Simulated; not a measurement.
**Run, LaO**

The input, for the program (plane waves, PAW):

```yaml
crystal:
  lattice:
    - [0.0, 2.544151, 2.544151]
    - [2.544151, 0.0, 2.544151]
    - [2.544151, 2.544151, 0.0]
  atoms:
    - { symbol: O, position: [0.5, 0.5, 0.5] }
    - { symbol: La, position: [0.0, 0.0, 0.0] }
  symmetry: { tolerance: 0.0003 }
kpoints:
  mp_grid: { grid: [11, 11, 11], shift: [0, 0, 0] }
  band_path:
    path:
      - [0.0, 0.0, 0.0]
      - [0.5, 0.0, 0.5]
      - [0.625, 0.25, 0.625]
      - [0.375, 0.375, 0.75]
      - [0.0, 0.0, 0.0]
      - [0.5, 0.5, 0.5]
      - [0.5, 0.25, 0.75]
      - [0.5, 0.0, 0.5]
    npoints: 8
magnetization:
  spin_polarized: false
scf:
  occupations: { method: fermi_dirac }
  lower_state_search: "off"
  max_iter: 200
hamiltonian:
  pseudopotentials: { kind: paw }
  xc: r2scan
basis:
  ecutwfc: 500
  fft_grid_basis: typed
output:
  forces: true
  stress: true
  eigenvalues: true
  bader: true
  populations: true
  elf: true
  write_potential: true
  volumetric_format: npy
  dos:
    e_range: [-12, 8]
    de: 0.05
    projected: { site_lists: { La: [La], O: [O] } }
checkpoint:
  read: saved_state
```

The run starts from an earlier solution of this cell. 

Output (shortened):

```
SCF iter   1: F=-6836.7671 eV  Δρ=1.14e-3  dr2=3.23e-4  dr2_τ=1.11e-3
SCF iter   2: F=-6836.7673 eV  Δρ=8.74e-4  dr2=1.88e-4  dr2_τ=4.00e-5
SCF iter   3: F=-6836.7674 eV  Δρ=2.79e-4  dr2=1.36e-5  dr2_τ=8.15e-6
SCF iter   4: F=-6836.7674 eV  Δρ=1.04e-4  dr2=1.49e-6  dr2_τ=9.96e-7
SCF iter   5: F=-6836.7674 eV  Δρ=1.11e-5  dr2=2.34e-8  dr2_τ=3.28e-9
Free energy (F): -6836.7674 eV
Harris-Foulkes:  -6836.7674 eV  (|F-HF|=5.38e-8)
Internal energy: -6836.7364 eV  (E = F + TS)
E sigma→0 (E₀):  -6836.7519 eV
Entropy (-TS):   -0.0311 eV (-15.546 meV/atom)
Fermi energy:    15.5935 eV
--- Per-component energies (eV) ---
  E_band       = 18.9624
  E_kinetic    = 373.2505
  E_local      = -506.1766  (includes V_loc(G=0)·N_el)
  E_nonlocal   = 142.4202
  E_hartree    = 182.0922
  E_xc         = -208.1313
  E_vxc        = -269.4599  (∫ρ·V_xc dr)
  E_paw        = -5598.1597  (= ΣΔE_a)
  E_vpaw       = -100.1748  (= ΣTr[D̂ρ^β])
  E_aug_tail   = 0.0010  (compensation charges beyond the density's cutoff)
  E_vtau       = 14.9164  (kinetic-family band-sum trace: ∫τ·v_τ [+ j·A + Jᵃ·Aᵃ] dr)
  E_ewald      = -1222.0692
  E_core_change = 0.0366  (= ΣΔE_core)
  E_smearing   = -0.0311  (= −TS)
--- Stress (GPa, compression-positive) ---
        5.2394       0.0000       0.0000
        0.0000       5.2394       0.0000
        0.0000       0.0000       5.2394
  P = ⅓ Tr σ = 5.2394 GPa (52.394 kbar)
--- Löwdin populations: 2 sites ---
  site symbol       q [e]
     0      O      6.5443
     1     La     10.4193
  spilling = 0.0021 (of n_electrons = 17.0000)
```

Total energies depend on the potentials used, so only differences within one code and one set of settings carry meaning.

Origin: a known structure type with other elements, at an estimated volume, so it need not be a known compound. Caveats: many states at the Fermi level without spin polarisation, so a magnetic state may lie lower; f levels without a U or exact exchange are poorly placed.

The run behind this (2 atoms in its input) took 8.1 s of wall time on one thread (processor not recorded). The program was a development build.
